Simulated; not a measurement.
Computed with an electronic-structure code, DFT PBE, scalar-relativistic, plane waves, PAW. All cells share a 420 eV cutoff and Γ-centred k meshes spaced at most about 0.3 Å⁻¹ (about 0.25 or finer for metals, 2π included). No spin polarisation.

These are static total energies at zero pressure.

Compare these two cells of In2SbAs, each relaxed at this level.

A.

```xyz
4
Lattice="6.0673 0.0000 0.0000 0.0000 2.9757 3.0683 0.0000 -2.9757 3.0683" Properties=species:S:1:pos:R:3 pbc="T T T"
In    0.0000    0.0000    5.8355
In    0.0000    0.0000    2.7935
Sb    3.0337    0.0000    2.3846
As    3.0337    0.0000    5.8621
```

B.

```xyz
4
Lattice="4.5326 0.0000 0.0000 0.0000 4.5326 0.0000 0.0000 0.0000 6.4173" Properties=species:S:1:pos:R:3 pbc="T T T"
In    2.2663    0.0000    4.9186
In    0.0000    2.2663    1.4987
Sb    0.0000    0.0000    3.2087
As    2.2663    2.2663    0.0000
```

Problem. Which is lower in energy, and by how much?

Solution. B is lower, by 219 meV/atom. A has space group Amm2 (No. 38), 27.7 Å³/atom and no gap on its mesh; B has Sb and As ordered on zinc blende sites, space group P-4m2 (No. 115), 33.0 Å³/atom and no gap. Counting As or Sb atoms around In (for each partner element, those within 1.25 times its shortest distance or 1.15 times the sum of covalent radii, where it is the nearest in units of that sum or under 1.3), A has In 2 and B has In 4. The lower one is the more open, so pressure narrows the difference. In A, In on its first site has 4 In at 2.98–3.09 Å and 2 As at 3.03 Å; Sb is surrounded by 1 As at 2.66 Å, 2 As at 3.00 Å, 2 In at 3.06 Å and 1 As at 3.48 Å; As has 1 Sb at 2.66 Å, 2 Sb at 3.00 Å, 2 In at 3.03 Å and 1 Sb at 3.48 Å; 1 more site not described. In B, In has 2 As at 2.72 Å and 2 Sb at 2.84 Å; Sb is surrounded by 4 In at 2.84 Å; As is surrounded by 4 In at 2.72 Å. Both come from invented guesses.

Spin–orbit coupling, which can matter for Sb, is left out. The zero gap of P-4m2 may come from the functional, which often closes small gaps. Cells relaxed within their symmetry can be saddle points.
